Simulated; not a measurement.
# BaGe₂ (MoSi2-type structure)

Method: PBEsol, scalar-relativistic; no spin polarisation; PAW, 420 eV, Γ-centred 12×12×12 mesh, 0.05 eV Gaussian smearing; PAW files: the program's generated set soft_2.

```cif
data_structure
_symmetry_space_group_name_H-M 'I4/mmm'
_symmetry_Int_Tables_number 139
_cell_length_a 3.6009
_cell_length_b 3.6009
_cell_length_c 11.5298
_cell_angle_alpha 90.000
_cell_angle_beta 90.000
_cell_angle_gamma 90.000
_cell_volume 149.50
loop_
_atom_site_label
_atom_site_type_symbol
_atom_site_symmetry_multiplicity
_atom_site_Wyckoff_symbol
_atom_site_fract_x
_atom_site_fract_y
_atom_site_fract_z
_atom_site_occupancy
Ba1 Ba 2 a 0.00000 0.00000 0.00000 1
Ge1 Ge 4 e 0.00000 0.00000 0.29350 1
```

The start was a prototype's sites filled with these elements. The Crystallography Open Database lists the compound in space group I41/amd, so this is a trial structure.

Q: Which orbitals carry the states at the Fermi level, and how many states are there?

A: Within 0.1 eV of it: Ge 4p 89 % (shares among the projected shells). The density of states at the Fermi level is about 1 states/eV per cell, averaged over 0.3 eV.

Density of states (tetrahedra, averaged over 0.3 eV; states/eV per cell of 3 atoms; energy in eV from the Fermi level):

```tsv
E (eV)	DOS
-6.70	0.87
-6.40	0.66
-6.10	0.57
-5.80	0.59
-5.50	0.82
-5.20	0.29
-4.90	0.13
-4.60	0.02
-4.30	0.13
-4.00	0.37
-3.70	0.50
-3.40	0.71
-3.10	1.27
-2.80	1.54
-2.50	1.65
-2.20	1.35
-1.90	1.44
-1.60	2.00
-1.30	2.38
-1.00	2.09
-0.70	2.00
-0.40	1.62
-0.10	1.15
0.20	0.88
0.50	1.46
0.80	2.20
1.10	2.05
1.40	2.07
1.70	1.79
2.00	1.78
2.30	2.25
2.60	2.01
2.90	1.67
3.20	2.29
3.50	2.26
3.80	3.35
4.10	2.48
```

No spin–orbit coupling, a notable omission for heavy elements.

Run time: the PBEsol single point behind this (3 atoms in its input) took 37 s on 4 threads (processor not recorded). Launch command: `dft run input.yaml --threads 4 --pin off --max-ram 4096MiB --backend cpu --events-out ev --progress --plain --runs-dir out`. The program was a development build.
